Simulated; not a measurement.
# From the elastic tensor of YSb at 3.5 GPa (stress–strain coefficients) to moduli and sound speeds

Method: DFT PBE+D3(BJ), scalar-relativistic, plane waves, PAW. Settings: 420 eV plane-wave cutoff, Γ-centred 12×12×12 mesh, Fermi-Dirac smearing of 0.15 eV. No spin polarisation.

It takes space group Fm-3m (No. 225, cubic). The conventional cell has a = 6.024 Å, b = 6.024 Å, c = 6.024 Å, α = 90.00°, β = 90.00°, γ = 90.00°. Y (site symmetry m-3m) is surrounded by 6 Sb at 3.01 Å. Around Sb (site symmetry m-3m) lie 6 Y at 3.01 Å.

The cell is the ideal cubic rocksalt prototype; whether it is the stable structure of this composition wasn't checked. In a metal, frequencies and elastic constants depend on the k mesh and the smearing, soft modes and shear constants most.

Relaxed-ion constants (GPa, on the Cartesian axes of the calculation):
C11 = 202.3, C12 = 17.1, C13 = 17.1, C22 = 202.3, C23 = 17.1, C33 = 202.3, C44 = 21.5, C55 = 21.5, C66 = 21.5 GPa; the others vanish.

Density 6.400 g/cm³; 2 atoms in 54.66 Å³.

The values that follow are for a polycrystal of randomly turned grains, by Hill's mean where one number stands. In a crystal this anisotropic the Voigt and Reuss bounds lie far apart, so Hill's mean and the sound speeds and Debye temperature from it are rough.

With S = C⁻¹: B_V = (C11+C22+C33+2(C12+C13+C23))/9, G_V = (C11+C22+C33−C12−C13−C23+3(C44+C55+C66))/15, 1/B_R = S11+S22+S33+2(S12+S13+S23), 15/G_R = 4(S11+S22+S33−S12−S13−S23)+3(S44+S55+S66); Hill is their mean. Then v_l = √((B+4G/3)/ρ), v_t = √(G/ρ), v_m = [(2/v_t³+1/v_l³)/3]^(−1/3) and Θ = (ħ/k_B)·v_m·(6π²n/V)^(1/3) for n atoms in the volume V; E = 9BG/(3B+G), ν = (3B−2G)/(2(3B+G)) and A^U = 5G_V/G_R + B_V/B_R − 6.

| Item | Value |
| --- | --- |
| Bulk modulus, Voigt / Reuss / Hill | 78.8 / 78.8 / 78.8 GPa |
| Shear modulus, Voigt / Reuss / Hill | 50.0 / 31.1 / 40.5 GPa |
| Young's modulus | 104 GPa |
| Poisson ratio | 0.281 |
| Pugh ratio B/G | 1.95 |
| Universal anisotropy index | 3.04 |
| Longitudinal and transverse sound speeds | 4556 and 2516 m/s |
| Debye temperature from the mean sound speed | 277 K |

Cost: 1 run of about 3.3 core-minutes, on Intel Xeon Processor @ 2.50GHz (Skylake/Cascade Lake) (shared hosts).